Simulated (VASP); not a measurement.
# SiGe (R-3m) in VASP: a series of runs

The runs below take SiGe through single point, with PBE.

Everything below comes from runs of VASP 6.6.1. Logs are shortened: lines on timing, memory, paths and dates and some standing lists are left out, and cuts for length are marked.

### 1 The structure

Symmetry: R-3m, No. 166, trigonal system. The conventional cell has a = 3.924 Å, b = 3.924 Å, c = 19.201 Å, α = 90.00°, β = 90.00°, γ = 120.00°. Around Si (site symmetry 3m) lie 1 Si at 2.35 Å and 3 Ge at 2.40 Å. Ge (site symmetry 3m) has 3 Si at 2.40 Å and 1 Ge at 2.46 Å as nearest neighbours.

The cell was built by a generator and needn't be a form met in nature.

### 2 Single point, PBE

Contents of INCAR:

```
SYSTEM = SiGe
ALGO = Normal
EDIFF = 1E-6
ENCUT = 520
GGA = PE
ISIF = 2
ISMEAR = 0
LASPH = .TRUE.
LCHARG = .FALSE.
LREAL = .FALSE.
LWAVE = .FALSE.
NBANDS = 26
NELM = 100
PREC = Accurate
SIGMA = 0.01
```

Contents of KPOINTS:

```
k-points
0
G
  6 6 6
  0 0 0
```

Contents of POSCAR:

```
SiGe
1.0
    1.9620006346      1.1327615945      6.4003360102
   -1.9620006346      1.1327615945      6.4003360102
    0.0000000000     -2.2655231891      6.4003360102
Si Ge
2 2
Direct
    0.4388308774      0.4388308774      0.4388308774
    0.5611691226      0.5611691226      0.5611691226
    0.9359736046      0.9359736046      0.9359736046
    0.0640263954      0.0640263954      0.0640263954
```

Potentials or basis: VASP PAW PBE potentials, release 64 (Si, Ge_d).

Started as:

```console
> cat potpaw_PBE.64/Si/POTCAR potpaw_PBE.64/Ge_d/POTCAR > POTCAR
> mpirun -np 1 vasp_std > vasp.out
```

OUTCAR:

```text
SYSTEM = SiGe
   EDIFF = 1E-6
   ENCUT = 520
   GGA = PE
   ISIF = 2
   ISMEAR = 0
   LASPH = .TRUE.
   LREAL = .FALSE.
   NELM = 100
   PREC = Accurate

 ion  position               nearest neighbor table
   1  0.439  0.439  0.439-   2 2.35   4 2.40   4 2.40   4 2.40
   2  0.561  0.561  0.561-   1 2.35   3 2.40   3 2.40   3 2.40
   3  0.936  0.936  0.936-   2 2.40   2 2.40   2 2.40   4 2.46
   4  0.064  0.064  0.064-   1 2.40   1 2.40   1 2.40   3 2.46

  LATTYP: Found a trigonal (rhomboedric) cell.
 ALAT       =     6.7894695200
 COS(alpha) =     0.8329845697

  Lattice vectors:

 A1 = (   1.9620006346,   1.1327615945,   6.4003360102)
 A2 = (  -1.9620006346,   1.1327615945,   6.4003360102)
 A3 = (   0.0000000000,  -2.2655231891,   6.4003360102)

Analysis of symmetry for initial positions (statically):
=====================================================================
 Subroutine PRICEL returns:
 Original cell was already a primitive cell.

 Routine SETGRP: Setting up the symmetry group for a
 trigonal (rhombohedral) supercell.

 Subroutine GETGRP returns: Found 12 space group operations
 (whereof 12 operations were pure point group operations)
 out of a pool of 12 trial point group operations.

The static configuration has the point symmetry D_3d.

Analysis of symmetry for dynamics (positions and initial velocities):
=====================================================================
 Subroutine PRICEL returns:
 Original cell was already a primitive cell.

 Routine SETGRP: Setting up the symmetry group for a
 trigonal (rhombohedral) supercell.

 Subroutine GETGRP returns: Found 12 space group operations
 (whereof 12 operations were pure point group operations)
 out of a pool of 12 trial point group operations.

The dynamic configuration has the point symmetry D_3d.

 Subroutine INISYM returns: Found 12 space group operations
 (whereof 12 operations are pure point group operations),
 and found     1 'primitive' translations

----------------------------------------------------------------------------------------

                                     Primitive cell

  volume of cell :      85.3477

  direct lattice vectors                    reciprocal lattice vectors
     1.962000635  1.132761595  6.400336010     0.254841916  0.147133049  0.052080599
[... 89 lines left out ...]
   NELM   =    100;   NELMIN=  2; NELMDL= -5     # of ELM steps
   EDIFF  = 0.1E-05   stopping-criterion for ELM
   LREAL  =      F    real-space projection
   EDIFFG = 0.1E-04   stopping-criterion for IOM
   NSW    =      0    number of steps for IOM
   IBRION =     -1    ionic relax: 0-MD 1-quasi-New 2-CG
   NFREE  =      0    steps in history (QN), initial steepest desc. (CG)
   ISIF   =      2    stress and relaxation
   ISYM   =      2    0-nonsym 1-usesym 2-fastsym
   POTIM  = 0.5000    time-step for ionic-motion
   TEBEG  =    0.0;   TEEND  =   0.0 temperature during run
   PSTRESS=    0.0 pullay stress
   NELECT =      36.0000    total number of electrons
   NUPDOWN=      -1.0000    fix difference up-down
   EMIN   =  10.00;   EMAX   =-10.00  energy-range for DOS
   EFERMI =   0.00;   METHOD = LEGACY
   ISMEAR =     0;   SIGMA  =   0.01  broadening in eV -4-tet -1-fermi 0-gaus
   EFERMI_NEDOS =   21; number of points for ismear=-14 and -15
   IALGO  =     38    algorithm
   IMIX   =      4    mixing-type and parameters
     AMIX     =   0.40;   BMIX     =  1.00
     AMIX_MAG =   1.60;   BMIX_MAG =  1.00
  volume/ion in A,a.u.               =      21.34       143.99
  Fermi-wavevector in a.u.,A,eV,Ry     =   1.227755  2.320121 20.509187  1.507383
  Thomas-Fermi vector in A             =   2.362707
   LORBIT       =      0    0 simple, 1 ext, 2 COOP (PROOUT), +10 PAW based schemes
   GGA     = PE    functional components
   LHFCALC =     F    Hartree Fock is set to
   AEXX    =    0.0000 exact exchange contribution
   IVDW    =     0    specifies the selected vdW correction
   LEPSILON=     F    determine dielectric tensor
   LRPA    =     F    only Hartree local field effects (RPA)
 non-spin polarized calculation
 Gauss-broadening in eV      SIGMA  =   0.01
  energy-cutoff  :      520.00
  volume of cell :       85.35
 maximum number of plane-waves:      2322
   NGX = 25   NGY = 25   NGZ = 25

 number of electron      36.0000002 magnetization

 Free energy of the ion-electron system (eV)
  ---------------------------------------------------
  ext. energy  EPLUGINS =         0.00000000
  ---------------------------------------------------
  free energy    TOTEN  =       -19.76761204 eV

  energy without entropy =      -19.76761204  energy(sigma->0) =      -19.76761204

 E-fermi :   5.4339     XC(G=0):  -9.6837

 val. band max:        5.3639692587   @ k =   0.0000   0.0000   0.0000
 cond. band min:       5.7803006740   @ k =   0.5000   0.5000  -0.0000
 fundamental gap:      0.4163314153
 Fermi energy:         5.4339473095

 k-point     1 :       0.0000    0.0000    0.0000
  band No.  band energies     occupation
      1     -19.1314      2.00000
      2     -19.0417      2.00000
      3     -19.0417      2.00000
      4     -19.0036      2.00000
      5     -19.0036      2.00000
      6     -18.9876      2.00000
[... 685 lines left out ...]
     25      12.6417      0.00000
     26      12.9253      0.00000

 [... further k-points ...]

------------------------ aborting loop because EDIFF is reached ----------------------------------------

  FORCE on cell =-STRESS in cart. coord.  units (eV):
  Direction    XX          YY          ZZ          XY          YZ          ZX
  --------------------------------------------------------------------------------------
  -------------------------------------------------------------------------------------
  Total        1.2100806      1.2100806      1.0672916      0.0000000     -0.0000000      0.0000000
  in kB       22.7160700     22.7160700     20.0355824      0.0000000     -0.0000000      0.0000000
  external PRESSURE =      21.8225741 kB  Pullay stress =       0.0000000 kB

 VOLUME and BASIS-vectors are now :
 -----------------------------------------------------------------------------
  energy-cutoff  :      520.00
  volume of cell :       85.35
      direct lattice vectors                 reciprocal lattice vectors
     1.962000635  1.132761595  6.400336010     0.254841916  0.147133049  0.052080599
    -1.962000635  1.132761595  6.400336010    -0.254841916  0.147133049  0.052080599
     0.000000000 -2.265523189  6.400336010     0.000000000 -0.294266097  0.052080599

 POSITION                                       TOTAL-FORCE (eV/Angst)
 -----------------------------------------------------------------------------------
      0.00000     -0.00000      8.42600         0.000000     -0.000000      0.062022
      0.00000     -0.00000     10.77501         0.000000      0.000000     -0.062022
      0.00000     -0.00000     17.97164         0.000000      0.000000     -0.061015
      0.00000     -0.00000      1.22937         0.000000     -0.000000      0.061015
 -----------------------------------------------------------------------------------
    total drift:                               -0.000000     -0.000000      0.000000

  FREE ENERGIE OF THE ION-ELECTRON SYSTEM (eV)
  ---------------------------------------------------
  free  energy   TOTEN  =       -19.7676120359 eV

  energy  without entropy=      -19.7676120359  energy(sigma->0) =      -19.76761204
```

Wall time 57 s (1 thread of Intel Xeon 6975P-C (Granite Rapids), shared host); peak memory 0.36 GiB.

What came out:

- Free energy: -19.7676 eV
- Pressure: 2.2 GPa
- Largest force: 0.062 eV/Å
- Band gap on the k mesh: 0.42 eV, indirect (least direct gap 0.93 eV)

Forces in eV/Å, atoms in the order of the input:
```
Si   0.000  0.000  0.062
Si   0.000  0.000 -0.062
Ge   0.000  0.000 -0.061
Ge   0.000  0.000  0.061
```

Stress tensor (GPa, compression positive):
```
2.27 0.00 0.00
0.00 2.27 0.00
0.00 0.00 2.00
```

### 3 Single point, PBE

Contents of INCAR:

```
PREC = Accurate
ENCUT = 520
EDIFF = 1E-6
ISMEAR = 1
SIGMA = 0.2
LREAL = False
LASPH = True
NELM = 100
ALGO = Fast
ISIF = 2
LWAVE = False
LCHARG = False
GGA = PE
NBANDS = 26
```

Contents of KPOINTS:

```
regular mesh
0
Gamma
  6 6 6
```

POSCAR is that of step 2.

Potentials or basis: VASP PAW PBE potentials, release 64 (Si, Ge_d).

Started as:

```console
> cat potpaw_PBE.64/Si/POTCAR potpaw_PBE.64/Ge_d/POTCAR > POTCAR
> mpirun -np 1 vasp_std > vasp.out
```

It took 85 s on 1 thread of Intel Xeon 6975P-C (Granite Rapids), shared host; peak memory 0.36 GiB.

It converged, with:

| Item | Value |
| --- | --- |
| Free energy | -19.7673 eV |
| Pressure | 2.2 GPa |
| Largest force | 0.061 eV/Å |
| Band gap on the k mesh | 0.42 eV, indirect (least direct gap 0.93 eV) |

Forces on the atoms (eV/Å):
```
Si   0.000  0.000  0.060
Si   0.000  0.000 -0.060
Ge   0.000  0.000 -0.061
Ge   0.000  0.000  0.061
```

Stress tensor (GPa, compression positive):
```
2.29 0.00 0.00
0.00 2.29 0.00
0.00 0.00 2.02
```

Levels at points of the mesh, in eV from the valence-band top:
```
           k point  band 15  band 16  band 17  band 18  band 19  band 20  band 21  band 22
(0.00, 0.00, 0.00)    -1.30    -0.04     0.00     0.00     0.93     1.66     2.54     2.54
(0.50, 0.00, 0.00)    -3.65    -3.57    -2.34    -2.26     1.48     1.55     4.44     4.52
(0.50, 0.50, 0.00)    -2.97    -2.96    -1.30    -1.28     0.42     0.78     1.27     3.53
(0.50, 0.50, 0.50)    -0.83    -0.83    -0.82    -0.82     1.34     1.40     3.49     3.49
```
